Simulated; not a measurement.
Computed with DFT PBE, scalar-relativistic, plane waves, PAW. All cells share a 420 eV cutoff and Γ-centred k meshes spaced about 0.3 Å⁻¹ or finer (0.25 for metals, 2π included). No spin polarisation.

All energies are static (0 K, no zero-point motion).

Compare these two cells of TiTe2As5, each relaxed at this level.

A.

```
CELL_PARAMETERS angstrom
1.84099 1.06290 16.09836
-1.84099 1.06290 16.09836
0.00000 -2.12579 16.09836
ATOMIC_POSITIONS crystal
Ti 0.00000 0.00000 0.00000
Te 0.63005 0.63005 0.63005
Te 0.36995 0.36995 0.36995
As 0.12792 0.12792 0.12792
As 0.50000 0.50000 0.50000
As 0.76416 0.76416 0.76416
As 0.87208 0.87208 0.87208
As 0.23584 0.23584 0.23584
```

B.

```
CELL_PARAMETERS angstrom
3.74084 0.00000 0.00000
-1.87042 3.23966 0.00000
0.00000 0.00000 33.43330
ATOMIC_POSITIONS crystal
Ti 0.33333 0.66667 0.28219
Ti 0.66667 0.33333 0.71781
Te 0.00000 0.00000 0.23002
Te 0.66667 0.33333 0.33419
Te 0.00000 0.00000 0.76998
Te 0.33333 0.66667 0.66582
As 0.00000 0.00000 0.57669
As 0.66667 0.33333 0.53700
As 0.00000 0.00000 0.42331
As 0.33333 0.66667 0.46300
As 0.00000 0.00000 0.90549
As 0.33333 0.66667 0.86553
As 0.00000 0.00000 0.09451
As 0.66667 0.33333 0.13447
As 0.33333 0.66667 0.01977
As 0.66667 0.33333 0.98023
```

Question: Which is lower in energy, and by how much?

Answer: B is lower, by 161 meV/atom. A has space group R-3m (No. 166), 23.6 Å³/atom and no gap on its mesh; B has space group P-3m1 (No. 164), 25.3 Å³/atom and no gap. Counting As or Te atoms around Ti (for each partner element, those within 1.25 times its shortest distance or 1.15 times the sum of covalent radii, where it is the nearest in units of that sum or under 1.3), A and B both have Ti 6. A and B both hold As–As nets. Both come from trial cells of a structure search.

Weakly bound directions are ill-defined at this level, which has no dispersion term (R-3m, P-3m1), and this can change margins and order among such cells. These runs have no spin–orbit coupling, which can matter for Te. Trial moments fell under 0.15 μB along the way in R-3m and P-3m1; another start might hold them. Cells relaxed within their symmetry can be saddle points.

Wall times with 8 to 16 atoms in the input, where recorded: PBE single point (2 runs), 1.9 to 3.1 min each; PBE cell relaxation (2 runs), 14 to 19 min each. They ran on one thread of Arm Neoverse V1. Launch command: `dft run input.yaml --threads 1 --pin off --max-ram 2560MiB --backend cpu --events-out ev --progress --plain --runs-dir out`. This isn't a like-for-like benchmark. The hosts were shared with other jobs. The program was a development build.
